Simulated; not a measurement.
Runs of the program on TcTe2. Symmetry: C2/m, No. 12, monoclinic system. Conventional cell: a = 7.089 Å, b = 4.346 Å, c = 4.999 Å, α = 90.00°, β = 90.04°, γ = 90.00°. Tc (site symmetry 2/m) has 6 Te at 2.64 to 2.93 Å as nearest neighbours. Te (site symmetry m) is surrounded by 3 Tc at 2.64 to 2.93 Å. The cell comes from a database or a generator and needn't be the stable form of this composition.

```tsv
level	spin	U	gap on the mesh (eV)	pressure (GPa)	moment (μB)	largest force (eV/Å)
r2SCAN+U	non-collinear, random start, SOC	Tc d U = 5 eV	none	10.7	-	(a)
r2SCAN+U	collinear, random start	Tc d U = 5 eV	none	10.5	3.17	1.10
PBEsol+U	collinear, random start	Tc d U = 2 eV	none	-1.3	2.53	1.20
PBEsol+U	collinear, ferromagnetic start	Tc d U = 2 eV	none	-1.3	2.53	1.20
PBEsol+U	collinear, ferromagnetic start	Tc d U = 6 eV	none	7.1	(b)	1.01
```

Alike in all rows: task single point; potentials or basis built-in PAW earlier set; cell as given; k mesh 5 × 5 × 4; cutoff (eV) 500; smearing gaussian 0.05 eV.

Question: Fill in the values left out.

Answer: (a) 1.09; (b) 3.27.

Caveats: the magnetic or orbital state may not be the lowest; the PAW data sets come from PBE, with cores solved anew for the run's functional, which leaves a small shift of forces and pressure; the U is typed as a test and isn't derived for this compound; forces of over 1 eV/Å show positions far from the minimum, so gaps and moduli don't describe the material at rest; moments are unreliable in this version under spin-orbit coupling with a hybrid or U, so they aren't listed (some runs).

A k mesh can miss the band edges, and rows without SOC leave out spin-orbit coupling on Tc, Te.

A gap of «none» marks a metal or a gap under the smearing width.

Wall-clock times with 3 atoms in the input: PBEsol+U single point (3 runs), 3.6 to 9.9 s each; r2SCAN+U single point, 14 s; r2SCAN+U single point with spin-orbit coupling, 51 s. They ran on 2 threads of AMD EPYC 9R45 (Zen 5). Launch command: `dft run input.yaml --threads 2 --pin off --max-ram 5632MiB --backend cpu --events-out ev --progress --plain --runs-dir out`. This isn't a like-for-like benchmark. The hosts were shared, so the times are rough. The program was a development build.
